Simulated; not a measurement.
All numbers below come from DFT PBE, scalar-relativistic, plane waves, PAW. The screen uses 420 eV, coarse Γ-centred meshes (up to 0.6 Å⁻¹ on the start cell), Gaussian smearing of 0.2 eV, tolerances of 0.08 eV/Å and 0.8 GPa and 16 steps at most, with the symmetry of each start kept. No spin polarisation. Energies are free energies per atom, good to about 0.1 eV/atom between metallic cells, end volumes are rough, and groups of ends are read at 0.1 Å.

Two trial cells of Zn2B3, not yet relaxed:

Cell 1.

```
Zn B
1.0
     3.49275    0.00000    0.00000
    -1.74638    3.02481    0.00000
     0.00000    0.00000    4.92669
Zn B
2 3
Direct
  0.00000 0.00000 0.00000
  0.66667 0.33333 0.00000
  0.66667 0.33333 0.37295
  0.66667 0.33333 0.62705
  0.00000 0.00000 0.50000
```

Cell 2.

```
Zn B
1.0
    -1.78816    2.03406    3.66948
     1.78816   -2.03406    3.66948
     1.78816    2.03406   -3.66948
Zn B
2 3
Direct
  0.69700 0.19700 0.50000
  0.30300 0.80300 0.50000
  0.00000 0.00000 0.00000
  0.25360 0.50000 0.75360
  0.74640 0.50000 0.24640
```

**Question.** Which is lower as given, and which after relaxing?

**Answer.** As given, cell 2 is lower by 1.04 eV/atom. Relaxed, cell 2 is lower by 1.05 eV/atom, so the order holds. Cell 1 goes from P-6m2 at 10.4 Å³/atom to P-6m2 at 13.8 Å³/atom and gains 0.66 eV/atom. Cell 2 goes from Immm at 10.7 Å³/atom to Immm at 10.7 Å³/atom and gains 0.67 eV/atom. The closest pair in cell 1 goes from B–B at 1.25 Å to B–B at 1.57 Å. The closest pair in cell 2 goes from B–B at 2.00 Å to B–B at 1.68 Å. At the end: counting B atoms around Zn (those within 1.25 times the shortest such distance or 1.15 times the sum of covalent radii; the shortest distance is added where it is long for a bond; a slash parts the counts of unlike sites), cell 1 has Zn 2/8 from 2.7 Å and cell 2 has Zn 6 from 2.5 Å. Cell 1 holds B–B pairs (shortest 1.57 Å); cell 2 holds B–B nets (shortest 1.68 Å).

Of two of the runs behind this (PBE cell relaxation; inputs of 5 atoms), the shorter took 18 s of wall time and the longer 78 s, on one thread of Arm Neoverse V1. Launch command: `dft run input.yaml --threads 1 --pin off --max-ram 2560MiB --backend cpu --events-out ev --progress --plain --runs-dir out`. The hosts were shared, so the times are rough. The program was a development build.
